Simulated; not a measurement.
**Na2MoO4 at a changed volume — 17O NMR of the central transition**

Cell: an entry of the Crystallography Open Database (COD), relaxed with PBE at fixed cell and then changed (volume scaled by 0.98).

Space group Fd-3m:1 (No. 227); a = 9.0477 Å.

```
site  Wyckoff  site symmetry       x       y       z
  Na      16c           .-3m  0.6250  0.6250  0.1250
  Mo       8b           -43m  0.0000  0.0000  0.5000
   O      32e            .3m  0.8871  0.8871  0.3871
```

One atom of each set is listed; the run and its k-mesh use a cell of 14 atoms with edges of 6.40, 6.40, 6.40 Å.

Computed with an electronic-structure code: DFT, PBE, plane waves and PAW, scalar-relativistic, 420 eV cutoff, Γ-centred 4×4×4 k-points, Fermi–Dirac smearing 0.02 eV.

17O has I = 5/2 and Q = -25.58 mb (Pyykkö 2018); at 14.1 T its Larmor frequency is ν₀ = 81.4 MHz. Only the quadrupole interaction is simulated: positions count from each site's isotropic chemical shift, and J coupling is left out, as are shift anisotropy and dipolar coupling, which fast spinning averages.

**Question.** Simulate the second-order pattern (fast magic-angle spinning, Gaussian broadening 0.01 kHz) of site O (1 Mo at 1.77 Å; also 3 Na at 2.38 Å).

**Answer.** The calculation gives C_Q = -1.42 MHz and η = 0.00, so ν_Q = 0.212 MHz and the centre of gravity lies at -1.81 ppm (-0.148 kHz).

offset (kHz), height and a bar:
```
  -0.3822          0 
  -0.3671          4 #
  -0.3521          6 ##
  -0.3370          6 ##
  -0.3219          6 ##
  -0.3068          6 ##
  -0.2917          7 ##
  -0.2766          7 ##
  -0.2616          7 ##
  -0.2465          9 ###
  -0.2314         80 ########################
  -0.2163         74 ######################
  -0.2012         53 ################
  -0.1862         47 ##############
  -0.1711         44 #############
  -0.1560         43 #############
  -0.1409         43 #############
  -0.1258         45 #############
  -0.1108         47 ##############
  -0.0957         53 ################
  -0.0806         64 ###################
  -0.0655        100 ##############################
  -0.0504         86 ##########################
  -0.0354          0
```

An axis of threefold or higher order runs through O, so V_zz lies along it and η is zero.

Without spin–orbit coupling (the program notes it for Mo) the gradients can shift by some per cent, and by up to a factor of two, as the program warns. The atoms aren't relaxed in the changed cell (largest force 0.5 eV/Å).

Run time: the run behind this (14 atoms in its input) took 9.3 s (wall time) on one thread of Arm Neoverse V2. Launch command: `dft run input.yaml --threads 1 --pin off --max-ram 2560MiB --backend cpu --events-out ev --progress --plain --runs-dir out`. The host was shared, and the program was a development build.
